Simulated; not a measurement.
What a trial cell of GaRe3 relaxes into

All numbers below come from an electronic-structure code, DFT PBE, scalar-relativistic, plane waves, PAW. Cutoff 420 eV, Γ-centred k mesh, Gaussian smearing, no spin polarisation in the final step.

A relaxed cell is given with its space group left out.

```
CELL_PARAMETERS angstrom
4.40438 0.00000 0.00000
-2.20219 3.81431 0.00000
0.00000 0.00000 4.59221
ATOMIC_POSITIONS crystal
Ga 0.00000 0.00000 0.00000
Re 0.00000 0.00000 0.50000
Re 0.33333 0.66667 0.00000
Re 0.66667 0.33333 0.00000
```

The zero of energy is the elements' standard structures at the same level; no fitted shifts are applied.

Problem. What space group does it have?

Solution. P6/mmm (No. 191). Conventional cell: a = 4.404 Å, c = 4.592 Å. Ga is coordinated by 2 Re at 2.30 Å and 6 Re at 2.54 Å; around Re on Wyckoff site b (1 atom of the primitive cell) lie 2 Ga at 2.30 Å; Re on Wyckoff site c (2 atoms of the primitive cell) has 3 Ga at 2.54 Å and 3 Re at 2.54 Å.

Problem. What is its formation energy per atom?

Solution. 1.85 eV/atom.

Problem. Is it a metal?

Solution. Yes, bands cross the Fermi level on the 12×12×10 mesh.

The final run used a 12×12×10 mesh on its 4-atom cell and 0.10 eV smearing. For metals, differences of a few meV/atom aren't resolved. Spin–orbit coupling is left out. The cell came from a trial start, so GaRe3 may not exist in this structure.

Cost: 3 runs of about 1.8 core-minutes in all, on Arm Neoverse V1 (shared hosts).